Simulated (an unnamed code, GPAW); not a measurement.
# pentane-1,5-diamine between two Pd chains: relaxation, then transmission at several levels, part 3 of 4

Wanted: T(E) of pentane-1,5-diamine between two Pd chains at a relaxed geometry in two programs, beside the unrelaxed structure.

GPAW 26.7.0 and the unnamed code; unnamed-code plane waves; relaxation of the junction with the lead ends held; PAW set soft_1 (the session's first sound run).

So far, transmission at the Fermi level (one spin): step 3 (plane-wave reference (PBE)) 0.00213.

**4. Double-zeta polarised basis**

Localised orbitals split the wire into layers that couple to their neighbours alone, which is what the Green's function method needs; double zeta with polarisation is the usual level for numbers.

This step: GPAW LCAO, PAW setups; Landauer transmission from Green's functions with principal layers (ASE), zero bias (GPAW 26.7.0).

run.py

```python
import json
import numpy as np
from ase import Atoms
from ase.transport.calculators import TransportCalculator
from gpaw import GPAW, FermiDirac
from gpaw.lcao.tools import get_lcao_hamiltonian
from scipy.linalg import eigh

# The junction with lead layers at both ends, along the third cell vector
device = Atoms(
    ['Pd', 'Pd', 'Pd', 'Pd', 'Pd', 'Pd', 'Pd', 'Pd', 'N', 'H', 'H', 'H', 'H', 'C', 'H', 'C', 'H', 'H', 'C', 'H', 'H', 'C', 'H', 'H', 'C', 'H', 'N', 'H', 'H', 'Pd', 'Pd', 'Pd', 'Pd', 'Pd', 'Pd', 'Pd', 'Pd'],
    positions=[
        [6.09908, 5.25450, 1.25000],
        [6.09908, 5.25450, 3.75000],
        [6.09908, 5.25450, 6.25000],
        [6.09908, 5.25450, 8.75000],
        [6.09908, 5.25450, 11.25000],
        [6.09908, 5.25450, 13.75000],
        [6.21962, 3.60129, 15.56962],
        [6.20705, 4.47383, 17.91675],
        [6.08482, 3.73314, 19.96836],
        [6.75501, 2.95920, 19.96089],
        [5.15657, 3.30141, 19.99019],
        [7.28637, 4.98760, 21.14641],
        [5.56606, 5.38042, 21.16227],
        [6.28135, 4.54754, 21.20116],
        [6.82263, 2.90709, 22.50459],
        [6.10911, 3.74856, 22.50551],
        [5.10182, 3.29843, 22.51543],
        [7.31181, 5.01761, 23.79280],
        [6.30354, 4.57193, 23.79274],
        [5.59451, 5.41614, 23.79641],
        [6.82556, 2.89812, 25.06838],
        [6.11267, 3.74022, 25.07516],
        [5.10495, 3.29084, 25.06551],
        [7.29536, 4.96959, 26.43886],
        [6.28985, 4.53034, 26.38430],
        [5.57512, 5.36345, 26.43120],
        [6.09681, 3.70755, 27.61202],
        [5.16798, 3.27646, 27.59009],
        [6.76652, 2.93279, 27.61188],
        [6.22716, 4.42942, 29.67148],
        [6.32367, 3.56552, 32.01856],
        [6.09908, 5.25450, 33.79408],
        [6.09908, 5.25450, 36.29408],
        [6.09908, 5.25450, 38.79408],
        [6.09908, 5.25450, 41.29408],
        [6.09908, 5.25450, 43.79408],
        [6.09908, 5.25450, 46.29408]],
    cell=[[12.19816, 0.0, 0.0], [0.0, 10.50901, 0.0], [0.0, 0.0, 47.54408]],
    pbc=True)

# One principal layer of the lead: the first 5 atoms of the device
lead = Atoms(
    ['Pd', 'Pd', 'Pd', 'Pd', 'Pd'],
    positions=[
        [6.09908, 5.25450, 1.25000],
        [6.09908, 5.25450, 3.75000],
        [6.09908, 5.25450, 6.25000],
        [6.09908, 5.25450, 8.75000],
        [6.09908, 5.25450, 11.25000]],
    cell=[[12.19816, 0.0, 0.0], [0.0, 10.50901, 0.0], [0.0, 0.0, 12.5]],
    pbc=True)

settings = dict(mode='lcao', basis='dzp', xc='PBE', h=0.18,
                occupations=FermiDirac(0.1), maxiter=250,
                mixer=dict(beta=0.1, nmaxold=8, weight=100.0),
                convergence=dict(density=0.0001))
energies = np.arange(-2, 2 + 1e-9, 0.025)
eta = 0.0001
n1, n2 = 1, 1
# k and -k transmit alike, so half of the mesh across the current serves
mesh = [(i, j) for i in range(n1) for j in range(n2) if (i, j) <= (-i % n1, -j % n2)]
weights = np.array([1 if (i, j) == (-i % n1, -j % n2) else 2 for i, j in mesh]) / (n1 * n2)


def ground_state(atoms, size, txt):
    atoms.calc = GPAW(kpts={'size': size, 'gamma': True}, symmetry={'tolerance': 1e-3}, txt=txt, **settings)
    atoms.get_potential_energy()
    return atoms.calc.get_fermi_level()


def blocks(atoms, fermi, points, nz, cells):
    """H - E_F S and S between cell 0 and the cells above it, at each point across the current."""
    kz = np.arange(nz) / nz
    calc = atoms.calc.fixed_density(kpts=[(*k, z) for k in points for z in kz], symmetry='off', txt=None)
    H, S = get_lcao_hamiltonian(calc)
    H = (H - fermi * S).reshape(len(H), len(points), nz, *S.shape[1:])
    S = S.reshape(H.shape[1:])
    phases = [np.exp(-2j * np.pi * kz * R) / nz for R in cells]
    return [(np.einsum('skzij,z->ksij', H, p), np.einsum('kzij,z->kij', S, p)) for p in phases]


def pair(a, b):
    return np.block([[a, b], [b.T.conj(), a]])


def count_channels(h, s, cells, nk=240):
    """Half the number of times that the lead's bands cross each energy, unfolded to its shortest repeat."""
    b = len(h) // cells
    bands = []
    for k in (np.arange(nk + 1) + 0.5) / nk:
        hk, sk = h[:b, :b].copy(), s[:b, :b].copy()
        for R in range(1, cells):
            phase, block = np.exp(2j * np.pi * k * R), slice(R * b, (R + 1) * b)
            hk += h[:b, block] * phase + (h[:b, block] * phase).T.conj()
            sk += s[:b, block] * phase + (s[:b, block] * phase).T.conj()
        w, u = eigh(sk)
        x = u[:, w > 1e-5] / w[w > 1e-5]**0.5  # drop near-dependent combinations
        bands.append(np.r_[eigh(x.T.conj() @ hk @ x, eigvals_only=True), [1e9] * (w <= 1e-5).sum()])
    below = np.array(bands)[:, :, None] < energies
    return (below[1:] != below[:-1]).sum((0, 1)) / 2


fermi_lead = ground_state(lead, (1, 1, 9), 'lead.txt')
fermi_device = ground_state(device, (1, 1, 2), 'device.txt')
T, channels, eigen, tail, misfit, shifts = [], [], [], 0.0, 0.0, []
for first in range(0, len(mesh), 81):
    points = [(i / n1, j / n2) for i, j in mesh[first:first + 81]]
    (H0k, S0k), (H1k, S1k), (H2k, _) = blocks(lead, fermi_lead, points, 5, range(3))
    [(Hk, Sk)] = blocks(device, fermi_device, points, 2, [0])
    tail = max(tail, abs(H2k).max())
    for H0, S0, H1, S1, H, S in zip(H0k, S0k, H1k, S1k, Hk, Sk):
        n = len(S0)
        # Shift the lead onto the potential of the device's first layer
        shift = ((H[:, 0, 0] - H0[:, 0, 0]) / S0[0, 0]).real.mean()
        shifts.append(shift)
        misfit = max(misfit, abs(H[:, :n, :n] - H0 - shift * S0).max())
        Tk, Ck, Ek = [], [], []
        for s in range(len(H)):
            t = s % len(H0)  # a lead without moments serves both spins
            h1, s1 = pair(H0[t] + shift * S0, H1[t] + shift * S1), pair(S0, S1)
            leads = dict(h1=h1, s1=s1, energies=energies, eta=eta, eta1=eta, eta2=eta)
            calc = TransportCalculator(h=H[s], s=S, eigenchannels=3, **leads)
            Tk.append(calc.get_transmission())
            Ek.append(np.sort(calc.eigenchannels_ne, axis=0)[::-1])
            Ck.append(count_channels(h1, s1, 10))
        T.append(Tk)
        channels.append(Ck)
        eigen.append(Ek)
T, channels = np.array(T), np.array(channels)
mean, open_channels = np.einsum('kse,k->se', T, weights), np.einsum('kse,k->se', channels, weights)

print(f'basis functions: device {len(S)}, principal layer {n}')
print(f'Fermi level: lead {fermi_lead:.4f} eV, device {fermi_device:.4f} eV; lead shifted by {np.mean(shifts):.4f} eV')
print(f'largest coupling past the next layer {tail:.2e} eV, largest misfit of the first layer {misfit:.3f} eV')
print('  E-E_F (eV)   ' + 'T (one spin)  channels')
for e, t, c in zip(energies, mean.T, open_channels.T):
    print(f'{e:10.3f}  ', *[f'{x:11.4e}' for x in t], *[f'{x:9.4f}' for x in c])

kT = 8.617333e-5 * 300
fine = np.linspace(energies[0], energies[-1], 4001)
both = np.exp(np.interp(fine, energies, np.log(np.maximum(mean.sum(0) * 2 / len(mean), 1e-30))))
fermi = lambda mu: 1 / (1 + np.exp(np.clip((fine - mu) / kT, -200, 200)))
slope = fermi(0) * (1 - fermi(0)) / kT
G = np.trapezoid(both * slope, fine) / 2
seebeck = -np.trapezoid(both * slope * fine, fine) / (2 * G * 300) * 1e6
print(f'conductance at 300 K: {G:.5g} G0 a cell; thermopower {seebeck:.4g} uV/K')
bias = [0.1, 0.2, 0.5, 1.0, 1.5, 2.0]
current = [38.74 * np.trapezoid(both * (fermi(V / 2) - fermi(-V / 2)), fine) for V in bias]
for V, I in zip(bias, current):
    print(f'current from the zero-bias T(E) at {V} V: {I:.5g} uA')
zero = abs(energies).argmin()
json.dump(dict(energies=energies.tolist(), T=mean.tolist(), channels=open_channels.tolist(), G=G, seebeck=seebeck,
               bias=bias, current=current, tail=tail, misfit=misfit, shift=np.mean(shifts), n_device=len(S), n_lead=n,
               fermi=[fermi_lead, fermi_device], energy=device.get_potential_energy(),
               moments=device.get_magnetic_moments().tolist(), mesh=mesh, weights=weights.tolist(),
               T_k=T[:, :, zero].tolist(), eigen=np.array(eigen[0]).tolist()), open('result.json', 'w'))
```

Started as:

```sh
$ OMP_NUM_THREADS=1 OPENBLAS_NUM_THREADS=1 python run.py
```

What it wrote:

```text
basis functions: device 593, principal layer 135
Fermi level: lead -4.4004 eV, device -3.8165 eV; lead shifted by -0.0027 eV
largest coupling past the next layer 1.07e-04 eV, largest misfit of the first layer 0.130 eV
  E-E_F (eV)   T (one spin)  [channel counts left out]
    -2.000    1.9832e-04
    -1.975    2.1648e-04
    -1.950    2.3778e-04
    -1.925    2.6289e-04
    -1.900    2.9174e-04
    -1.875    3.2665e-04
    -1.850    3.6751e-04
    -1.825    4.1569e-04
    -1.800    4.7256e-04
    -1.775    5.3965e-04
    -1.750    6.1854e-04
    -1.725    7.1057e-04
    -1.700    8.1640e-04
    -1.675    9.3531e-04
    -1.650    1.0637e-03
    -1.625    1.2019e-03
[...]
1.825    6.1756e-04
     1.850    6.1545e-04
     1.875    6.1432e-04
     1.900    6.1420e-04
     1.925    6.1517e-04
     1.950    6.1727e-04
     1.975    6.2060e-04
     2.000    6.2524e-04
conductance at 300 K: 0.0019086 G0 a cell; thermopower 25.96 uV/K
current from the zero-bias T(E) at 0.1 V: 0.014901 uA
current from the zero-bias T(E) at 0.2 V: 0.030613 uA
current from the zero-bias T(E) at 0.5 V: 0.10124 uA
current from the zero-bias T(E) at 1.0 V: 0.31687 uA
current from the zero-bias T(E) at 1.5 V: 0.433 uA
current from the zero-bias T(E) at 2.0 V: 0.47954 uA
```

Hardware: 1 thread of Intel Xeon Platinum 8375C at 2.90GHz (Ice Lake), shared host.

Numbers from this step:

| Property | Result |
| --- | --- |
| conductance | 0.001909 G₀ |
| largest coupling past the next principal layer | 1.07e-4 eV |
| largest misfit of the first principal layer | 0.1295 eV |
| shift that aligns the lead | -0.002706 eV |
| basis functions of the junction | 593 |
| basis functions of a principal layer | 135 |
| transmission at the Fermi level (one spin) | 0.001883 |

One spin. The transmission, zone mean by energy, zero at the Fermi level:

| energy (eV) | transmission, zone mean |
| --- | --- |
| -2.000 | 2.0e-4 |
| -1.900 | 2.9e-4 |
| -1.800 | 4.7e-4 |
| -1.700 | 8.2e-4 |
| -1.600 | 0.00134 |
| -1.500 | 0.00175 |
| -1.400 | 0.00184 |
| -1.300 | 0.00191 |
| -1.200 | 0.00295 |
| -1.100 | 0.0259 |
| -1.075 | 0.0444 |
| -1.000 | 0.00179 |
| -0.900 | 9.0e-4 |
| -0.800 | 4.1e-4 |
| -0.700 | 0.00501 |
| -0.600 | 0.00308 |
| -0.500 | 0.0131 |
| -0.475 | 0.0254 |
| -0.400 | 0.00858 |
| -0.300 | 0.00866 |
| -0.200 | 0.00396 |
| -0.100 | 0.00269 |
| 0.000 | 0.00188 |
| 0.100 | 0.00131 |
| 0.200 | 0.00140 |
| 0.300 | 0.00124 |
| 0.400 | 0.00116 |
| 0.500 | 0.00116 |
| 0.600 | 0.00117 |
| 0.700 | 0.00119 |
| 0.800 | 0.00118 |
| 0.900 | 0.00115 |
| 1.000 | 0.00108 |
| 1.100 | 0.00101 |
| 1.200 | 9.2e-4 |
| 1.300 | 8.5e-4 |
| 1.400 | 7.8e-4 |
| 1.500 | 7.2e-4 |
| 1.600 | 6.8e-4 |
| 1.700 | 6.4e-4 |
| 1.800 | 6.2e-4 |
| 1.900 | 6.1e-4 |
| 2.000 | 6.3e-4 |

Not self-consistent under bias; the bias window is split evenly. Table of current through one cell, from the zero-bias transmission by bias:

| bias (V) | current through one cell, from the zero-bias transmission (nA) |
| --- | --- |
| 0.100 | 14.9 |
| 0.200 | 30.6 |
| 0.500 | 101 |
| 1.000 | 317 |
| 1.500 | 433 |
| 2.000 | 480 |

Table of transmission of the three most open eigenchannels by energy, zero at the Fermi level:

| energy (eV) | channel 1 | channel 2 | channel 3 |
| --- | --- | --- | --- |
| -2.000 | 2.0e-4 | 5.2e-9 | 2.9e-11 |
| -1.900 | 2.9e-4 | 2.6e-8 | 6.6e-11 |
| -1.800 | 4.7e-4 | 1.2e-7 | 8.7e-11 |
| -1.700 | 8.2e-4 | 4.0e-7 | 9.1e-11 |
| -1.600 | 0.00134 | 6.2e-7 | 7.7e-11 |
| -1.500 | 0.00175 | 4.2e-7 | 4.2e-11 |
| -1.400 | 0.00184 | 2.0e-7 | 2.6e-12 |
| -1.300 | 0.00191 | 9.1e-8 | 5.0e-11 |
| -1.200 | 0.00295 | 3.9e-8 | 4.8e-10 |
| -1.100 | 0.0259 | 1.7e-8 | 1.6e-9 |
| -1.000 | 0.00179 | 3.2e-8 | 7.2e-9 |
| -0.900 | 9.0e-4 | 3.3e-8 | 1.0e-8 |
| -0.800 | 4.1e-4 | 7.2e-8 | 4.7e-8 |
| -0.700 | 0.00501 | 9.5e-7 | 1.5e-7 |
| -0.600 | 0.00308 | 1.8e-6 | 3.0e-8 |
| -0.500 | 0.0131 | 2.0e-6 | 1.6e-8 |
| -0.400 | 0.00857 | 1.8e-6 | 1.4e-7 |
| -0.300 | 0.00865 | 1.4e-5 | 3.3e-7 |
| -0.200 | 0.00392 | 1.7e-5 | 1.5e-5 |
| -0.100 | 0.00269 | 1.9e-6 | 3.9e-7 |
| 0.000 | 0.00188 | 2.5e-7 | 7.6e-8 |
| 0.100 | 0.00131 | 2.4e-8 | 1.2e-8 |
| 0.200 | 0.00140 | 0 | 0 |
| 0.300 | 0.00124 | 0 | 0 |
| 0.400 | 0.00116 | 0 | 0 |
| 0.500 | 0.00116 | 0 | 0 |
| 0.600 | 0.00117 | 0 | 0 |
| 0.700 | 0.00119 | 0 | 0 |
| 0.800 | 0.00118 | 0 | 0 |
| 0.900 | 0.00115 | 0 | 0 |
| 1.000 | 0.00108 | 0 | 0 |
| 1.100 | 0.00101 | 0 | 0 |
| 1.200 | 9.2e-4 | 0 | 0 |
| 1.300 | 8.5e-4 | 0 | 0 |
| 1.400 | 7.8e-4 | 0 | 0 |
| 1.500 | 7.2e-4 | 1.1e-12 | 0 |
| 1.600 | 6.8e-4 | 1.5e-12 | 0 |
| 1.700 | 6.4e-4 | 2.1e-12 | 0 |
| 1.800 | 6.2e-4 | 2.9e-12 | 0 |
| 1.900 | 6.1e-4 | 4.0e-12 | 0 |
| 2.000 | 6.3e-4 | 5.6e-12 | 0 |

At the Fermi level T is 0.00188 against 0.00213 in plane waves. Couplings past the next layer reach 1.1e-4 eV, small enough to drop; the matrix elements of the cell's first layer differ from the bulk lead's by up to 0.13 eV. That layer keeps its own values in the calculation, and only beyond it is the lead taken as perfect. The Fermi levels of lead and junction count from different zeros of potential, one for each periodic cell; with both set to zero, the small remaining shift is what aligns them. By hand: G = 0.001909 × 77.48 μS = 0.148 μS, a resistance of 6762 kΩ; at 0.1 V a linear junction would pass 0.0148 μA, and the integral over the bias window gives 0.0149 μA.

**5. GPAW, szp: basis = "szp(dzp)"**

The second zeta is dropped, the polarisation orbitals stay.

run.py, as its differences from that of step 4:

```diff
@@ -64,3 +64,3 @@
 
-settings = dict(mode='lcao', basis='dzp', xc='PBE', h=0.18,
+settings = dict(mode='lcao', basis='szp(dzp)', xc='PBE', h=0.18,
                 occupations=FermiDirac(0.1), maxiter=250,
```

What it wrote:

```text
basis functions: device 359, principal layer 75
Fermi level: lead -4.5607 eV, device -4.0370 eV; lead shifted by -0.0025 eV
largest coupling past the next layer 1.09e-04 eV, largest misfit of the first layer 0.091 eV
  E-E_F (eV)   T (one spin)  [channel counts left out]
    -2.000    7.1176e-05
    -1.975    8.0408e-05
    -1.950    9.1346e-05
[...]
1.975    1.3331e-03
     2.000    1.3504e-03
conductance at 300 K: 0.0016525 G0 a cell; thermopower 19.63 uV/K
current from the zero-bias T(E) at 0.1 V: 0.012932 uA
current from the zero-bias T(E) at 0.2 V: 0.026438 uA
current from the zero-bias T(E) at 0.5 V: 0.087539 uA
current from the zero-bias T(E) at 1.0 V: 0.2941 uA
current from the zero-bias T(E) at 1.5 V: 0.39433 uA
current from the zero-bias T(E) at 2.0 V: 0.44211 uA
```

This step gave:

```
conductance                                    : 0.001653 G₀
largest coupling past the next principal layer : 1.09e-4 eV
largest misfit of the first principal layer    : 0.09056 eV
shift that aligns the lead                     : -0.002467 eV
basis functions of the junction                : 359
basis functions of a principal layer           : 75
transmission at the Fermi level (one spin)     : 0.001574
```

The conductance, 0.00165 G₀, lies 13 % below that of the dzp run.

**6. GPAW, sz: basis = "sz(dzp)"**

One function for each valence shell of the setup, as for a first survey of a large system.

run.py, as its differences from that of step 5:

```diff
@@ -64,3 +64,3 @@
 
-settings = dict(mode='lcao', basis='szp(dzp)', xc='PBE', h=0.18,
+settings = dict(mode='lcao', basis='sz(dzp)', xc='PBE', h=0.18,
                 occupations=FermiDirac(0.1), maxiter=250,
```

What it wrote:

```text
basis functions: device 234, principal layer 60
Fermi level: lead -4.5834 eV, device -4.0156 eV; lead shifted by -0.0031 eV
largest coupling past the next layer 1.08e-04 eV, largest misfit of the first layer 0.092 eV
  E-E_F (eV)   T (one spin)  channels
    -2.000    5.0785e-05    3.0000
    -1.975    5.7578e-05    3.0000
    -1.950    6.5584e-05    3.0000
[...]
1.975    1.1514e-03    1.0000
     2.000    1.1640e-03    1.0000
conductance at 300 K: 0.0014647 G0 a cell; thermopower 24.14 uV/K
current from the zero-bias T(E) at 0.1 V: 0.011483 uA
current from the zero-bias T(E) at 0.2 V: 0.023618 uA
current from the zero-bias T(E) at 0.5 V: 0.07325 uA
current from the zero-bias T(E) at 1.0 V: 0.23288 uA
current from the zero-bias T(E) at 1.5 V: 0.30664 uA
current from the zero-bias T(E) at 2.0 V: 0.33924 uA
```

This step gave:

| Item | Value |
| --- | --- |
| conductance | 0.001465 G₀ |
| largest coupling past the next principal layer | 1.08e-4 eV |
| largest misfit of the first principal layer | 0.09209 eV |
| shift that aligns the lead | -0.003104 eV |
| basis functions of the junction | 234 |
| basis functions of a principal layer | 60 |
| transmission at the Fermi level (one spin) | 0.001411 |

The conductance, 0.00146 G₀, lies 23 % below that of the dzp run.

**7. revPBE in the dzp basis: xc = "revPBE"**

Back in the dzp basis, the functional changes from PBE to revPBE, to set the spread between functionals beside that between bases.

run.py, as its differences from that of step 6:

```diff
@@ -64,3 +64,3 @@
 
-settings = dict(mode='lcao', basis='sz(dzp)', xc='PBE', h=0.18,
+settings = dict(mode='lcao', basis='dzp', xc='revPBE', h=0.18,
                 occupations=FermiDirac(0.1), maxiter=250,
```

What it wrote:

```text
basis functions: device 593, principal layer 135
Fermi level: lead -4.2505 eV, device -3.6789 eV; lead shifted by -0.0036 eV
largest coupling past the next layer 1.03e-04 eV, largest misfit of the first layer 0.115 eV
  E-E_F (eV)   T (one spin)  [channel counts left out]
    -2.000    1.8896e-04
    -1.975    2.0680e-04
    -1.950    2.2770e-04
[...]
1.975    6.2534e-04
     2.000    6.2901e-04
conductance at 300 K: 0.00188 G0 a cell; thermopower 27.16 uV/K
current from the zero-bias T(E) at 0.1 V: 0.014691 uA
current from the zero-bias T(E) at 0.2 V: 0.030264 uA
current from the zero-bias T(E) at 0.5 V: 0.10083 uA
current from the zero-bias T(E) at 1.0 V: 0.32991 uA
current from the zero-bias T(E) at 1.5 V: 0.44576 uA
current from the zero-bias T(E) at 2.0 V: 0.49384 uA
```

Numbers from this step:

| Quantity | Value |
| --- | --- |
| conductance | 0.001880 G₀ |
| largest coupling past the next principal layer | 1.03e-4 eV |
| largest misfit of the first principal layer | 0.1154 eV |
| shift that aligns the lead | -0.003557 eV |
| basis functions of the junction | 593 |
| basis functions of a principal layer | 135 |
| transmission at the Fermi level (one spin) | 0.001848 |

One spin. Table of transmission, zone mean by energy, zero at the Fermi level:

| energy (eV) | transmission, zone mean |
| --- | --- |
| -2.000 | 1.9e-4 |
| -1.900 | 2.8e-4 |
| -1.800 | 4.6e-4 |
| -1.700 | 8.0e-4 |
| -1.600 | 0.00131 |
| -1.500 | 0.00169 |
| -1.400 | 0.00176 |
| -1.300 | 0.00183 |
| -1.200 | 0.00289 |
| -1.100 | 0.0346 |
| -1.000 | 0.00206 |
| -0.900 | 8.0e-4 |
| -0.800 | 4.7e-4 |
| -0.700 | 0.00514 |
| -0.600 | 0.00310 |
| -0.500 | 0.00957 |
| -0.475 | 0.0276 |
| -0.400 | 0.00902 |
| -0.300 | 0.00888 |
| -0.200 | 0.00396 |
| -0.100 | 0.00269 |
| 0.000 | 0.00185 |
| 0.100 | 0.00127 |
| 0.200 | 0.00134 |
| 0.300 | 0.00118 |
| 0.400 | 0.00111 |
| 0.500 | 0.00110 |
| 0.600 | 0.00112 |
| 0.700 | 0.00115 |
| 0.800 | 0.00115 |
| 0.900 | 0.00113 |
| 1.000 | 0.00108 |
| 1.100 | 0.00101 |
| 1.200 | 9.4e-4 |
| 1.300 | 8.6e-4 |
| 1.400 | 7.4e-4 |
| 1.500 | 7.4e-4 |
| 1.600 | 6.9e-4 |
| 1.700 | 6.5e-4 |
| 1.800 | 6.3e-4 |
| 1.900 | 6.2e-4 |
| 2.000 | 6.3e-4 |

The conductance, 0.00188 G₀, lies 1.5 % below that of the dzp run.

[end of part 3 of 4]

[Logs are printed without paths, hosts, clocks, repeated set-up lines and the standing remarks that a program may print on its own settings, such as how far it seeks lower states.]

[Hosts, paths, dates, database ids (printed as entryN), source tags and the programs' standing remarks are cut or masked in the printed files.]
